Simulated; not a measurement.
# Structure optimisation: bismuth, bcc

Computed with an electronic-structure code, DFT, revPBE, plane waves (420 eV) with PAW, scalar-relativistic. (PAW data from PBE, frozen cores regenerated.)

k-point mesh 11×11×11, Fermi-Dirac smearing 0.1 eV, no spin polarisation. Cell and atoms relax.

Starting structure:

```
Bi
1.0
    -1.99685    1.99685    1.99685
     1.99685   -1.99685    1.99685
     1.99685    1.99685   -1.99685
Bi
1
Cartesian
  0.0000 0.0000 0.0000
```

Question: The pressure at the start is 0.7 GPa. By how much does the volume change?

Answer: From 31.85 to 32.31 Å³ per atom, 1.5 %. The final cell has a = 4.013 Å.

Question: How much energy does the relaxation gain?

Answer: 1.0 meV per atom.

Timing: the revPBE relaxation behind this needed 2.3 s of wall time on 2 threads of Arm Neoverse V1. The host was shared, so the time is rough. The program was a development build.
